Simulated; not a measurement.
All numbers below come from DFT PBE, scalar-relativistic, plane waves, PAW. All cells share a 420 eV cutoff and Γ-centred k meshes spaced at most about 0.3 Å⁻¹ (about 0.25 or finer for metals, 2π included). No spin polarisation in the final relaxations.

All energies are static (0 K, no zero-point motion).

Compare these two cells of Li2B2Br, each relaxed at this level.

1.

```cif
data_structure
_symmetry_space_group_name_H-M 'Cmmm'
_symmetry_Int_Tables_number 65
_cell_length_a 3.1649
_cell_length_b 14.0057
_cell_length_c 3.4028
_cell_angle_alpha 90.000
_cell_angle_beta 90.000
_cell_angle_gamma 90.000
_cell_volume 150.83
loop_
_atom_site_label
_atom_site_type_symbol
_atom_site_symmetry_multiplicity
_atom_site_Wyckoff_symbol
_atom_site_fract_x
_atom_site_fract_y
_atom_site_fract_z
_atom_site_occupancy
Li1 Li 4 j 0.50000 0.88012 0.50000 1
B1 B 4 i 0.50000 0.74674 0.00000 1
Br1 Br 2 a 0.00000 0.00000 0.00000 1
```

2.

```cif
data_structure
_symmetry_space_group_name_H-M 'P6_3/mmc'
_symmetry_Int_Tables_number 194
_cell_length_a 3.1330
_cell_length_b 3.1330
_cell_length_c 14.6333
_cell_angle_alpha 90.000
_cell_angle_beta 90.000
_cell_angle_gamma 120.000
_cell_volume 124.39
loop_
_atom_site_label
_atom_site_type_symbol
_atom_site_symmetry_multiplicity
_atom_site_Wyckoff_symbol
_atom_site_fract_x
_atom_site_fract_y
_atom_site_fract_z
_atom_site_occupancy
Li1 Li 4 e 0.00000 0.00000 0.11085 1
B1 B 4 f 0.66667 0.33333 0.00004 1
Br1 Br 2 d 0.66667 0.33333 0.25000 1
```

Question: Which is lower in energy, and by how much?

Answer: Cell 2 is lower, by 53 meV/atom. Cell 1 has space group Cmmm (No. 65), 15.1 Å³/atom and no gap on its mesh; cell 2 has space group P6_3/mmc (No. 194), 12.4 Å³/atom and no gap. Counting B or Br atoms around Li (for each partner element, those within 1.25 times its shortest distance or 1.15 times the sum of covalent radii, where it is the nearest in units of that sum or under 1.3; a plus sign parts groups by distance over the sum of covalent radii), cell 1 has Li 6+4 and cell 2 has Li 9. Cell 1 holds B–B chains (shortest 1.59 Å); cell 2 holds B–B nets (shortest 1.81 Å). The denser one is the lower, and pressure would at first widen the difference. Both come from invented guesses.

A magnetic state wasn't ruled out in cells without spin, among them Cmmm. Cells relaxed within their symmetry can be saddle points.

Of two of the runs behind this (PBE cell relaxation; inputs of 5 to 10 atoms), the shorter took 14 s of wall time and the longer 37 s, on one thread of AMD EPYC 9R45 (Zen 5). Launch command: `dft run input.yaml --threads 1 --pin off --max-ram 2560MiB --backend cpu --events-out ev --progress --plain --runs-dir out`. The hosts were shared, so the times are rough. The program was a development build.
